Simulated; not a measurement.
# InCl (zincblende type): a single-point run

Wanted: a converged single-point run for InCl (zincblende type), and a check of what comes out.

Program: an electronic-structure code. Level of theory: DFT, PBEsol, all-electron LAPW, scalar-relativistic. These are calculated values, not measurements.

**1. The structure to begin with**

Symmetry: F-43m, No. 216, cubic system. Conventional cell: a = 5.881 Å, b = 5.881 Å, c = 5.881 Å, α = 90.00°, β = 90.00°, γ = 90.00°. In (site symmetry -43m) is surrounded by 4 Cl at 2.55 Å. Around Cl (site symmetry -43m) lie 4 In at 2.55 Å.

As a file:

```
In Cl
1.0
     0.00000    2.94066    2.94066
     2.94066    0.00000    2.94066
     2.94066    2.94066    0.00000
In Cl
1 1
Direct
  0.00000 0.00000 0.00000
  0.25000 0.25000 0.25000
```

**2. The run**

input.yaml reads:

```yaml
crystal:
  lattice:
    - [0.0, 2.940662723, 2.940662723]
    - [2.940662723, 0.0, 2.940662723]
    - [2.940662723, 2.940662723, 0.0]
  atoms:
    - { symbol: Xx, position: [0.0, 0.0, 0.0] }
    - { symbol: Cl, position: [0.25, 0.25, 0.25] }
kpoints:
  mp_grid: { grid: [13, 13, 13] }
scf:
  occupations: { method: fermi_dirac, width: 0.1 }
  max_iter: 80
hamiltonian:
  xc: pbesol
  pseudopotentials: { kind: all_electron, lapw: { basis_error: 0.001 } }
output:
  forces: true
  stress: true
  eigenvalues: true
  populations: true
```

The run is started by

```
$ dft run input.yaml --threads 1 --pin off --max-ram 2048MiB --backend cpu --events-out ev --progress --plain --runs-dir out
```

The program printed:

```text
Error: YAML parse error: error: line 7 column 17: `Xx` is not an element symbol (H … Og, case-exact)
 --> <input>:7:17
  |
5 |     - [2.940662723, 2.940662723, 0.0]
6 |   atoms:
7 |     - { symbol: Xx, position: [0.0, 0.0, 0.0] }
  |                 ^ `Xx` is not an element symbol (H … Og, case-exact)
8 |     - { symbol: Cl, position: [0.25, 0.25, 0.25] }
9 | kpoints:
  |
```

Wall time 0.02 s (1 thread of Arm Neoverse V1, shared host); peak memory 0.02 GiB.

**3. Diagnosis**

Nothing was computed: the input was turned down at the start. Its message: «line 7 column 17: `Xx` is not an element symbol (H … Og, case-exact)»

An atom's symbol is no element symbol as the program reads them.

The cure: mend the symbol.

**4. Second try**

Besides the cure, the input differs in scf.max_iter.

input.yaml: that of step 2 with these lines changed.

```diff
@@ -6,3 +6,3 @@
   atoms:
-    - { symbol: Xx, position: [0.0, 0.0, 0.0] }
+    - { symbol: In, position: [0.0, 0.0, 0.0] }
     - { symbol: Cl, position: [0.25, 0.25, 0.25] }
@@ -12,3 +12,2 @@
   occupations: { method: fermi_dirac, width: 0.1 }
-  max_iter: 80
 hamiltonian:
```

The run is started by

```
$ dft run input.yaml --threads 1 --pin off --max-ram 2048MiB --backend cpu --events-out ev --progress --plain --runs-dir out
```

The main lines of its log:

```text
[...]
Basis set: ecut = 250.6848618465082 eV, 459 PW (Γ), exchange–correlation at level 2
[...]
k-points: 84 of 2197 (time reversal used)
[...]
SCF iter   1: F=—  HF=-172512.680734 eV  |F-HF|=—  |Δ(HF+E_count)|=         —  Δρ=1.77e-2  dr2=3.19e-1  ethr=8.86e-4  ⟨swp⟩=2.2  Hψ=12357  notcnv=0
preconditioner: auto → Kerker (q_TF=auto, 2.576 Å⁻¹)  [metal: Δε(μ)=0.148 eV  Ē_g=15.173 eV  σ=0.100 eV  W_gap=0.35  n_scr=14 (ndim 8)  ℏωp=23.3 eV  f_vac=0.142  D(μ)=0.36/eV (n_scr^D=0)]
SCF iter   2: F=—  HF=-172512.567337 eV  |F-HF|=—  |Δ(HF+E_count)|=   1.13e-1  Δρ=8.69e-3  dr2=8.78e-2  ethr=8.86e-4  ⟨swp⟩=2.0  Hψ=5631  notcnv=0
[...]
SCF iter   8: F=—  HF=-172512.547773 eV  |F-HF|=—  |Δ(HF+E_count)|=   8.29e-7  Δρ=3.20e-5  dr2=9.14e-7  ethr=2.17e-8  ⟨swp⟩=3.0  Hψ=5519  notcnv=0
SCF iter   9: F=-172512.547773 eV  HF=-172512.547773 eV  |F-HF|=7.54e-9  |Δ(HF+E_count)|=   1.98e-7  Δρ=7.77e-6  dr2=4.13e-8  ethr=2.54e-9  ⟨swp⟩=3.0  Hψ=5670  notcnv=0
[...]
SCF converged after 9 iterations
Free energy (F): -172512.547773 eV
[...]
E sigma→0 (E₀):  -172512.538125 eV
[...]
Fermi energy:    10.231812 eV
[...]
  P = ⅓ Tr σ = 22.1086 GPa (221.086 kbar)
[...]
```

It took 45 s on 1 thread of Arm Neoverse V1, shared host; peak memory 0.38 GiB.

**5. Outcome**

| quantity | value |
| --- | --- |
| first try | refused |
| cause | no such element symbol |
| second try | converged, 9 SCF cycles |
| total energy | -172512.5478 eV |
| pressure | 22.11 GPa |
| gap on the mesh | none (metal on this mesh) |
| largest force | 0.000 eV/Å |

What this shows: With the input mended the run converges in 9 SCF cycles. The structure is not at rest: the sound run finds 22 GPa, so these are no properties of the relaxed crystal. 
